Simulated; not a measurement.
The calculation used DFT PBE, scalar-relativistic, plane waves, PAW. All cells share a 420 eV cutoff and Γ-centred k meshes spaced at most about 0.3 Å⁻¹ (about 0.25 or finer for metals, 2π included). No spin polarisation in the final relaxations.

These are static total energies at zero pressure.

Two relaxed structures of Zr3Si2:

A.

```xyz
5
Lattice="4.6730 0.0000 0.0000 -2.3365 4.0469 0.0000 0.0000 0.0000 5.5155" Properties=species:S:1:pos:R:3 pbc="T T T"
Zr    2.3365    1.3490    3.9149
Zr    0.0000    2.6980    1.6006
Zr    0.0000    0.0000    0.0000
Si    2.3365    1.3490    1.2083
Si    0.0000    2.6980    4.3073
```

B.

```xyz
5
Lattice="-1.6252 1.6252 9.1608 1.6252 -1.6252 9.1608 1.6252 1.6252 -9.1608" Properties=species:S:1:pos:R:3 pbc="T T T"
Zr    0.0000    0.0000    9.1608
Zr    0.0000    0.0000    2.2786
Zr    0.0000    0.0000   16.0430
Si    0.0000    0.0000   13.1794
Si    0.0000    0.0000    5.1421
```

Question: Which is lower in energy, and by how much?

Answer: A is lower, by 260 meV/atom. A has space group P-3m1 (No. 164), 20.9 Å³/atom and no gap on its mesh; B has space group I4/mmm (No. 139), 19.4 Å³/atom and no gap. Counting Si atoms around Zr (those within 1.25 times the shortest such distance or 1.15 times the sum of covalent radii; the shortest distance is added where it is long for a bond; a slash parts the counts of unlike sites), A has Zr 5/6 and B has Zr 2 from 4.0 Å/5. The lower one is the more open, so pressure narrows the difference. In A, around Zr on a site of symmetry 3m lie 5 Si at 2.71–2.81 Å, 3 Zr at 3.14 Å and 3 Zr at 3.55 Å; around Zr on a site of symmetry -3m lie 6 Si at 2.96 Å and 6 Zr at 3.14 Å; Si has 8 Zr at 2.71–2.96 Å. In B, Zr on a site of symmetry 4/mmm is surrounded by 12 Zr at 3.24–3.25 Å; Zr on a site of symmetry 4mm has 5 Si at 2.86–2.88 Å and 8 Zr at 3.24–3.25 Å; Si has 4 Si at 2.56 Å, 5 Zr at 2.86–2.88 Å and 4 Si at 3.25 Å. Both come from invented guesses.

Cells relaxed within their symmetry can be saddle points.

Of two of the runs behind this (PBE cell relaxation; inputs of 5 atoms), the shorter needed 4 min of wall time and the longer 10 min, on one thread of Intel Xeon at 2.5 GHz (Skylake/Cascade Lake). Launch command: `dft run input.yaml --threads 1 --pin off --max-ram 2560MiB --backend cpu --events-out ev --progress --plain --runs-dir out`. The hosts were shared, so the times are rough. The program was a development build.
